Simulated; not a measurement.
Method: DFT PBE, scalar-relativistic, plane waves, PAW. All cells share a 420 eV cutoff and Γ-centred k meshes spaced at most about 0.3 Å⁻¹ (2π included). No spin polarisation.

Energies over the elements count from the elements' standard structures at the same level, with no fitted energy shifts. The references include grey tin.

These are static total energies at zero pressure. Weakly bound directions are ill-defined at this level, which has no dispersion term (SnSe Pnma). These runs have no spin–orbit coupling, which can matter for Pb. Kohn–Sham gaps at this level usually fall short of measured ones. The missing spin–orbit coupling can work the other way here. The reference form of Se is held partly by dispersion forces, which this level lacks.

The competitors are the elements and 6 reference phases of this chemical system (from databases or known types: PbSe, Sn3Pb, SnPb, SnPb3, SnSe, SnSe2), relaxed at the same level; other known phases may be missing.

Q: Suggest a crystal containing Sn, Pb and Se that lies within 0.1 eV/atom of the hull of database phases or under it, with a gap near 0.3 eV.

A: SnPb5Se6, space group P-3m1 (No. 164), at -0.541 eV/atom against the elements, with a gap of 0.26 eV on its mesh. Sn has 6 Se at 3.05 Å; Pb on a site of symmetry -3m is surrounded by 6 Se at 3.11 Å; Pb on a site of symmetry 3m has 6 Se at 3.11 Å; Se on its first site is surrounded by 6 Pb at 3.11 Å; 3 more sites not described.

```cif
data_structure
_symmetry_space_group_name_H-M 'P-3m1'
_symmetry_Int_Tables_number 164
_cell_length_a 4.3806
_cell_length_b 4.3806
_cell_length_c 21.4534
_cell_angle_alpha 90.000
_cell_angle_beta 90.000
_cell_angle_gamma 120.000
_cell_volume 356.53
loop_
_atom_site_label
_atom_site_type_symbol
_atom_site_symmetry_multiplicity
_atom_site_Wyckoff_symbol
_atom_site_fract_x
_atom_site_fract_y
_atom_site_fract_z
_atom_site_occupancy
Sn1 Sn 1 b 0.00000 0.00000 0.50000 1
Pb1 Pb 1 a 0.00000 0.00000 0.00000 1
Pb2 Pb 2 d 0.33333 0.66667 0.83197 1
Pb3 Pb 2 d 0.66667 0.33333 0.66397 1
Se1 Se 2 d 0.66667 0.33333 0.91598 1
Se2 Se 2 c 0.00000 0.00000 0.74795 1
Se3 Se 2 d 0.33333 0.66667 0.57946 1
```

The lowest competing mixture:

```csv
phase,space group,source,share of atoms,ΔE_f (eV/atom)
PbSe,Fm-3m (No. 225),Materials Project,0.8333,-0.565
SnSe,Pnma (No. 62),COD,0.1667,-0.439
```

The candidate lies level with it within the noise. The candidate matches no cell in the subsets of the Crystallography Open Database and the Materials Project at hand. The answer needn't be unique; the calculation gave this one.
